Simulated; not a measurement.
**MgTe: computed DOS**

```cif
data_structure
_symmetry_space_group_name_H-M 'Fm-3m'
_symmetry_Int_Tables_number 225
_cell_length_a 5.9757
_cell_length_b 5.9757
_cell_length_c 5.9757
_cell_angle_alpha 90.000
_cell_angle_beta 90.000
_cell_angle_gamma 90.000
_cell_volume 213.39
loop_
_atom_site_label
_atom_site_type_symbol
_atom_site_symmetry_multiplicity
_atom_site_Wyckoff_symbol
_atom_site_fract_x
_atom_site_fract_y
_atom_site_fract_z
_atom_site_occupancy
Mg1 Mg 4 a 0.00000 0.00000 0.00000 1
Te1 Te 4 b 0.50000 0.00000 0.00000 1
```

The runs use the primitive cell with vectors (0.000, 2.988, 2.988), (2.988, 0.000, 2.988), (2.988, 2.988, 0.000) Å, to which the k mesh refers.

Symmetry: Fm-3m, No. 225, cubic system. Conventional cell: a = 5.976 Å, b = 5.976 Å, c = 5.976 Å, α = 90.00°, β = 90.00°, γ = 90.00°. Mg (site symmetry m-3m) has 6 Te at 2.99 Å as nearest neighbours. Te (site symmetry m-3m) has 6 Mg at 2.99 Å as nearest neighbours.

The cell was built from the rocksalt type and relaxed in the same program, and has space group Fm-3m; it needn't be a known or the stable phase.

No spin–orbit coupling, which matters for the heavy atoms here.

Computed with DFT, PBE, all-electron LAPW, scalar-relativistic.

The runs use a Γ-centred 11×11×11 k mesh, Fermi–Dirac smearing of 0.08 eV, basis error target 0.5 meV/atom, no spin polarisation.

(1) Which of the resolved shells contributes most in the top eV of the valence band?

(2) Tabulate the density of states.

Results:

(1) Te 5p, with 96 % of all states there; Mg 3s follows with 0 %.

(2) States per eV and cell, averaged over 0.6 eV, from -4.7 to 4.1 eV, with energies (bin centres) from the valence-band top; empty bins are left out. The partial columns, the largest 3 alone, are projections on Löwdin-orthogonalised atomic shells (those that the program's projection atoms carry: the occupied ones and, for some elements, an empty d or f shell; other empty shells have no column), summed over atoms of an element. Weights on diffuse s and p shells depend on that basis and aren't pure angular character.
| E (eV) | total | Te 5p | Mg 3s | Te 5s |
| --- | --- | --- | --- | --- |
| -4.5 | 0.49 | 0.34 | 0.13 | 0.01 |
| -3.9 | 1.88 | 1.47 | 0.33 | 0.05 |
| -3.3 | 0.72 | 0.56 | 0.10 | 0.04 |
| -2.7 | 1.02 | 0.88 | 0.07 | 0.03 |
| -2.1 | 1.40 | 1.25 | 0.08 | 0.02 |
| -1.5 | 1.83 | 1.69 | 0.05 | 0.01 |
| -0.9 | 1.79 | 1.70 | 0.01 | 0.01 |
| -0.3 | 0.88 | 0.86 | 0.00 | 0.00 |
| 0.9 | 0.11 | 0.01 | 0.09 | 0.00 |
| 1.5 | 0.26 | 0.04 | 0.17 | 0.01 |
| 2.1 | 0.46 | 0.09 | 0.26 | 0.01 |
| 2.7 | 0.88 | 0.18 | 0.42 | 0.02 |
| 3.3 | 1.30 | 0.18 | 0.41 | 0.05 |
| 3.9 | 0.78 | 0.06 | 0.13 | 0.03 |

Run time: the run behind this (2 atoms in its input) took 7.6 s (wall time) on one thread (processor not recorded). The program was a development build.
